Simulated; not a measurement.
Relaxing hafnium (dhcp)

Method: DFT, PBEsol, plane waves (420 eV) with PAW, scalar-relativistic. The PAW files were generated under PBE, with cores re-solved for the functional.

k-point mesh 11×11×3, Fermi-Dirac smearing 0.1 eV, no spin polarisation. Cell and atoms relax.

Starting structure:

```
Hf
1.0
     3.16320    0.00000    0.00000
    -1.58160    2.73941    0.00000
     0.00000    0.00000   10.33100
Hf
4
Cartesian
  0.0000 0.0000 0.0000
  0.0000 0.0000 5.1655
  0.0000 1.8263 2.5828
  1.5816 0.9131 7.7483
```

**Question.** The pressure at the start is -3.1 GPa. By how much does the volume change?

**Answer.** From 22.38 to 21.73 Å³ per atom, -2.9 %. The final cell has a = 3.154 Å, c = 10.088 Å (c/a = 3.198).

**Question.** How much energy does the relaxation gain?

**Answer.** 9.0 meV per atom.

Path of the relaxation (the plane waves are chosen anew near the end, which can shift the energy a little):

```tsv
step	E − E(final) (meV/atom)	V (Å³/atom)	P (GPa)	max force (eV/Å)
0	8.99	22.380	-3.11	0.000
1	-0.06	21.755	-0.13	0.000
2	-0.18	21.720	0.05	0.000
3	-0.18	21.731	0.00	0.000
4	0.00	21.731	-0.01	0.000
```

Cost: the PBEsol relaxation behind this (4 atoms in its input) took 22 s on 2 threads of Intel Xeon Platinum 8375C (Ice Lake). The host was shared, and the program was a development build.
